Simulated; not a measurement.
Computed with an electronic-structure code, DFT PBE, scalar-relativistic, plane waves, PAW. All cells share a 420 eV cutoff and Γ-centred k meshes spaced at most about 0.3 Å⁻¹ (about 0.25 or finer for metals, 2π included). No spin polarisation.

These are static total energies at zero pressure.

Two forms of Zn₃GeO were relaxed alike.

A.

```
Zn Ge O
1.0
     4.23011    0.00000    0.00000
     0.00000    4.23011    0.00000
     0.00000    0.00000    4.23011
Zn Ge O
3 1 1
Direct
  0.50000 0.50000 0.00000
  0.50000 0.00000 0.50000
  0.00000 0.50000 0.50000
  0.00000 0.00000 0.00000
  0.50000 0.50000 0.50000
```

B.

```
Zn Ge O
1.0
     3.03373    0.00000    0.00000
     0.00000    3.03373    0.00000
     0.00000    0.00000    8.37415
Zn Ge O
3 1 1
Direct
  0.00000 0.00000 0.80374
  0.00000 0.00000 0.19626
  0.50000 0.50000 0.00000
  0.00000 0.00000 0.50000
  0.50000 0.50000 0.50000
```

Question: Which would you expect to be lower, and how large is the difference?

Answer: B is lower, by 87 meV/atom. A has the antiperovskite type, space group Pm-3m (No. 221), 15.1 Å³/atom and no gap on its mesh; B has space group P4/mmm (No. 123), 15.4 Å³/atom and no gap. Counting Ge or Zn atoms around O (for each partner element, those within 1.25 times its shortest distance or 1.15 times the sum of covalent radii, where it is the nearest in units of that sum or under 1.3), A has O 6 and B has O 4. In A, Zn is surrounded by 2 O at 2.12 Å, 4 Ge at 2.99 Å and 8 Zn at 2.99 Å; Ge has 12 Zn at 2.99 Å; around O lie 6 Zn at 2.12 Å. In B, around Zn on a site of symmetry 4mm lie 1 Ge at 2.54 Å, 4 Zn at 2.70 Å, 4 Zn at 3.03 Å, 1 Zn at 3.29 Å and 4 O at 3.33 Å; around Ge lie 4 O at 2.15 Å and 2 Zn at 2.54 Å; O has 4 Ge at 2.15 Å, 4 O at 3.03 Å and 8 Zn at 3.33 Å; 1 more site not described. Both come from invented guesses.

The zero gap of Pm-3m may come from the functional, which often closes small gaps. Cells relaxed within their symmetry can be saddle points.
